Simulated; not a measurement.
Level of theory: DFT PBE, scalar-relativistic, plane waves, PAW. Cutoff 420 eV, Γ-centred meshes of about 0.25 Å⁻¹ or finer for metals and 0.3 Å⁻¹ for insulators (2π included), Gaussian smearing. No spin polarisation.

A search over trial structures of Bi4BN3 gave this relaxed cell.

```yaml
crystal:
  lattice:
    - [3.63738, 2.10004, 3.16972]
    - [-3.63738, 2.10004, 3.16972]
    - [0.00000, -4.20008, 3.16972]
  atoms:
    - { symbol: B, position: [0.62698, 0.62698, 0.62698] }
    - { symbol: Bi, position: [0.60085, 0.11636, 0.60085] }
    - { symbol: Bi, position: [0.60085, 0.60085, 0.11636] }
    - { symbol: Bi, position: [0.11636, 0.60085, 0.60085] }
    - { symbol: Bi, position: [0.10375, 0.10375, 0.10375] }
    - { symbol: N, position: [0.16036, 0.65625, 0.16036] }
    - { symbol: N, position: [0.16036, 0.16036, 0.65625] }
    - { symbol: N, position: [0.65625, 0.16036, 0.16036] }
```

Task: Is this structure dynamically stable, and if not, what does it turn into?

Result: It is locally stable on this q mesh, but a lower structure lies near. The phonons at Γ show no imaginary mode. (Phonon run: 6×6×6 k mesh, Gaussian smearing of 0.10 eV.) With atoms moved at random and symmetry off, it falls by 28 meV/atom into Cm (No. 8). Conventional cell: a = 7.412 Å, b = 7.152 Å, c = 5.719 Å, β = 93.3°. Around B lie 5 Bi at 2.51–2.65 Å; around Bi on a site of symmetry 1 lie 2 N at 2.25–2.29 Å, 2 B at 2.62–2.65 Å and 1 N at 2.93 Å; around Bi on a site of symmetry m lie 2 N at 2.38 Å, 1 B at 2.51 Å and 2 N at 2.89 Å; around N on a site of symmetry 1 lie 3 Bi at 2.25–2.38 Å; 2 more sites not described.

```cif
data_structure
_symmetry_space_group_name_H-M 'P 1'
_symmetry_Int_Tables_number 1
_cell_length_a 5.1498
_cell_length_b 5.1498
_cell_length_c 5.7194
_cell_angle_alpha 92.379
_cell_angle_beta 92.379
_cell_angle_gamma 87.959
_cell_volume 151.33
loop_
_atom_site_label
_atom_site_type_symbol
_atom_site_fract_x
_atom_site_fract_y
_atom_site_fract_z
_atom_site_occupancy
B1 B 0.38886 0.38886 0.68306 1
Bi1 Bi 0.88651 0.40571 0.58600 1
Bi2 Bi 0.40571 0.88651 0.58600 1
Bi3 Bi 0.38814 0.38814 0.12195 1
Bi4 Bi 0.88937 0.88937 0.13464 1
N1 N 0.32894 0.84304 0.19705 1
N2 N 0.84304 0.32894 0.19705 1
N3 N 0.84105 0.84105 0.52007 1
```

Spin–orbit coupling, which can matter for Bi, is left out. Phonons of metals hang on the k mesh and the smearing.

Wall time of the runs, where recorded: PBE cell relaxation (2 runs, 8 atoms), 3 to 3.3 min each on one thread; PBE phonon run, 3.4 min on 3 threads. They ran on Intel Xeon Platinum 8375C (Ice Lake). Launch command of the longest: `dft run input.yaml --threads 3 --pin off --max-ram 7680MiB --backend cpu --events-out ev --progress --plain --runs-dir out`. Each time covers all that its run computed. The hosts were shared, so the times are rough. The program was a development build.
